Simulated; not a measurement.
# Trial structures of Si₂GeN: starts and ends

Method: DFT PBE, scalar-relativistic, plane waves, PAW. Settings: cutoff 420 eV, Γ-centred meshes spaced at most about 0.3 Å⁻¹, and about 0.25 Å⁻¹ or finer for metals (2π included), Gaussian smearing. No spin polarisation in the final relaxations.

Each guess was relaxed in cell and atoms at zero pressure, within the symmetry of its start. These are static total energies at zero pressure. Coordination counts Ge or Si atoms around N (for each partner element, those within 1.25 times its shortest distance or 1.15 times the sum of covalent radii, where it is the nearest in units of that sum or under 1.3; the shortest distance is added where it exceeds 1.18 times the sum of covalent radii).

```tsv
guess	made from	start group	V start (Å³/atom)	end group	V end (Å³/atom)	coordination at the end	gap on mesh (eV)	E over the lowest end (meV/atom)
1	FeCuPt2 type	P4/mmm	14.6	P4/mmm	13.3	N 8 from 2.3 Å	0	591
2	CuAgO2 type	Pmmm	14.9	Pmmm	16.0	N 4	0	4
3	TaPbSe2 type	P-6m2	13.8	P-6m2	13.3	N 6	0	225
4	random cell	Pmmm	15.4	Pmmm	13.5	N 8 from 2.3 Å	0	574
5	CaH2Pd type	P4/mmm	13.2	P4/mmm	14.6	N 8 from 2.7 Å	0	1011
6	ZnGeAs2 type	P-4m2	17.3	P-4m2	15.4	N 4	0	0
7	VSnRh2 type	I4/mmm	13.1	?	?	?	?	?
```

Guess 7 as it starts:

```
Si Ge N
1.0
    -1.93766    1.93766    3.47768
     1.93766   -1.93766    3.47768
     1.93766    1.93766   -3.47768
Si Ge N
2 1 1
Direct
  0.25000 0.75000 0.50000
  0.75000 0.25000 0.50000
  0.00000 0.00000 0.00000
  0.50000 0.50000 0.00000
```

Q: Predict the end of this guess and its energy over the lowest end.

A: It ends in space group I4/mmm (No. 139), with a = 3.355 Å, c = 10.142 Å, 14.3 Å³/atom and no gap. It lies 0.81 eV/atom over the lowest end, above guess 1 and below guess 5. Counting Ge or Si atoms around N, this end has N 4 from 2.4 Å and the lowest (guess 6) has N 4. This end holds Si–Si nets (shortest 2.37 Å); in the lowest (guess 6) the shortest Si–Si distance is 3.07 Å.

```
Si Ge N
1.0
    -1.67759    1.67759    5.07109
     1.67759   -1.67759    5.07109
     1.67759    1.67759   -5.07109
Si Ge N
2 1 1
Cartesian
  1.6776 0.0000 2.5355
  0.0000 1.6776 2.5355
  0.0000 0.0000 0.0000
  0.0000 0.0000 5.0711
```

The zero of energy is the elements' standard structures at the same level (N₂ as a molecule); no fitted shifts are applied.

Q: Is the lowest end bound against the elements?

A: No: its formation energy is +0.24 eV/atom. The separate elements lie lower, so it is unstable against them.

The k mesh leaves some 4 meV/atom of noise in the energy of each metallic cell. No dispersion correction is applied, so the spacing and binding between layers, chains or molecules are poorly described (P4/mmm at 13.3 Å³/atom, I4/mmm), and this can change margins and order among such cells. In P-4m2, Pmmm at 16.0 Å³/atom, P-6m2, Pmmm at 13.5 Å³/atom, P4/mmm at 13.3 Å³/atom and others an odd number of electrons in the primitive cell allows no gap without spin; a larger cell or a magnetic state could open one. A magnetic state wasn't ruled out in cells without spin, among them P-4m2, Pmmm at 16.0 Å³/atom, P-6m2, Pmmm at 13.5 Å³/atom, P4/mmm at 13.3 Å³/atom and others. Cells relaxed within their symmetry can be saddle points. A lower structure may well exist outside this small set. Some candidate types were left out of the draw beforehand, so a known form may be missing.

Time and hardware: 7 of the runs behind this (PBE cell relaxation; inputs of 4 atoms) needed 3.3 to 17 min of wall time each (median 5 min), on one thread of Intel Xeon at 2.5 GHz (Skylake/Cascade Lake). Launch command: `dft run input.yaml --threads 1 --pin off --max-ram 2560MiB --backend cpu --events-out ev --progress --plain --runs-dir out`. The hosts were shared with other jobs. The program was a development build.
